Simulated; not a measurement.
Level of theory: DFT PBE, scalar-relativistic, plane waves, PAW. Settings: cutoff 420 eV, Γ-centred meshes spaced at most about 0.3 Å⁻¹, and about 0.25 Å⁻¹ or finer for metals (2π included), Gaussian smearing. No spin polarisation in the final relaxations.

Each of these unrelaxed guesses is relaxed in cell and atoms within its symmetry. A guess keeps its type if space group and coordination stay and the shape of the cell changes little (axis ratios within about 15 %, angles within 6°); the volume may change.

1. Si2Ge3

```
CELL_PARAMETERS angstrom
3.77972 0.00000 0.00000
0.00000 3.84924 0.00000
0.00000 0.00000 7.35129
ATOMIC_POSITIONS crystal
Si 0.00000 0.50000 0.36466
Si 0.00000 0.50000 0.63534
Ge 0.50000 0.50000 0.00000
Ge 0.00000 0.00000 0.81276
Ge 0.00000 0.00000 0.18724
```

2. TiSi3N4 (collinear spin from parallel moments)

```
CELL_PARAMETERS angstrom
3.29290 0.00000 0.00000
0.00000 3.29290 0.00000
0.00000 0.00000 9.31372
ATOMIC_POSITIONS crystal
Ti 0.00000 0.00000 0.50000
Si 0.00000 0.00000 0.00000
Si 0.50000 0.50000 0.25000
Si 0.50000 0.50000 0.75000
N 0.00000 0.00000 0.25000
N 0.50000 0.50000 0.50000
N 0.00000 0.00000 0.75000
N 0.50000 0.50000 0.00000
```

3. ZnGe2N3

```
CELL_PARAMETERS angstrom
3.22378 0.00000 0.00000
0.00000 3.22378 0.00000
0.00000 0.00000 7.01629
ATOMIC_POSITIONS crystal
Zn 0.50000 0.50000 0.62362
Ge 0.50000 0.50000 0.26656
Ge 0.00000 0.00000 0.73394
N 0.50000 0.00000 0.99831
N 0.00000 0.50000 0.99831
N 0.00000 0.00000 0.37926
```

Question: Which keep their type?

Answer: Guess 2 keeps its type.

| guess | kept | start group | end group | V start (Å³/atom) | V end | b/a and c/a, end over start | nearest neighbours start | nearest neighbours end |
| --- | --- | --- | --- | --- | --- | --- | --- | --- |
| 1 | no | Pmmm | Pmmm | 21.4 | 19.8 | 1.55, 1.68 | Ge 2/12, Si 1 | Ge 4/10, Si 5 |
| 2 | yes | P4/mmm | P4/mmm | 12.6 | 9.3 | 1.00, 1.01 | N 6, Si 6, Ti 6 | N 6, Si 6, Ti 6 |
| 3 | no | P4mm | P4mm | 12.2 | 13.6 | 1.00, 0.90 | Ge 9, N 5/8, Zn 5 | Ge 4/5, N 1/4, Zn 5 |

Neighbours count within 15 % of an atom's shortest distance; end groups are read at 0.02 Å (0.05 Å in metals).

No dispersion correction is applied, so the spacing and binding between layers, chains or molecules are poorly described (Si2Ge3 Pmmm). In ZnGe2N3 P4mm an odd number of electrons in the primitive cell allows no gap without spin; a larger cell or a magnetic state could open one. Cells relaxed within their symmetry can be saddle points.

In counts of neighbours, a slash parts the counts of unlike sites.

Run times: 3 of the runs behind this (PBE cell relaxation; inputs of 5 to 8 atoms) took 53 s to 3.5 min of wall time each, on one thread of Arm Neoverse V2 or Intel Xeon 6975P-C (Granite Rapids). Launch command: `dft run input.yaml --threads 1 --pin off --max-ram 2560MiB --backend cpu --events-out ev --progress --plain --runs-dir out`. The hosts were shared with other jobs. The program was a development build.
